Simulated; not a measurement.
Structure: Sc2CCl2 as a MXene monolayer, at its r2SCAN minimum. The sheet's in-plane cell has a = 3.438 Å, b = 3.438 Å (γ = 120.0°), and its outermost atoms lie 5.78 Å apart along the normal. C has 6 Sc at 2.33 Å; Sc has 3 C at 2.33 Å and 3 Cl at 2.59 Å; Cl has 3 Sc at 2.59 Å.

3 runs of the program on this cell differ in the functional (and in the settings that go with it). Levels are in eV from each run's valence top; v1 is the last filled band, c1 the first empty one.

Run A, mean stress 0.0 N/m (compression positive):
```tsv
point	v5	v3	v1	c1	c2	c3
Γ	-2.48	-0.89	0.00	2.80	2.80	3.11
M	-3.09	-1.85	-0.30	1.18	4.20	4.58
K	-3.68	-1.50	-0.55	3.33	3.62	3.62
```

Run B, mean stress -5.2 N/m (compression positive):
```tsv
point	v5	v3	v1	c1	c2	c3
Γ	-2.24	-0.89	0.00	2.39	2.39	2.68
M	-2.85	-1.79	-0.29	0.79	3.73	4.14
K	-3.43	-1.48	-0.54	2.90	3.21	3.21
```

Run C, mean stress -0.4 N/m (compression positive):
```tsv
point	v5	v3	v1	c1	c2	c3
Γ	-2.82	-1.04	0.00	4.32	4.32	4.62
M	-3.48	-2.20	-0.37	2.41	5.76	6.37
K	-4.11	-1.81	-0.69	4.86	5.18	5.18
```

Question: Match the runs to LDA, r2SCAN, PBE0.

Answer: A is r2SCAN, B is LDA, C is PBE0. In order of the gap: LDA 0.79, r2SCAN 1.18, PBE0 2.41 eV. The stress vanishes for r2SCAN, which relaxed the cell.

These are computed values for a spin-unpolarised cell that may be hypothetical; none is a measurement.

The program warns that its thresholds are loose for a hybrid's stress.

The meshes of the hybrids are coarse, so their gaps aren't converged to the digits shown.

Wall time of the runs with 5 atoms in the input: LDA single point, 4.2 s; PBE band structure, 6.1 s; r2SCAN single point, 11 s; PBE relaxation, 24 s; r2SCAN relaxation, 45 s; PBE0 single point, 2.4 min. They ran on 4 threads of Arm Neoverse V1. The times give a sense of scale, and aren't a controlled comparison. The hosts were shared with other jobs. The program was a development build.
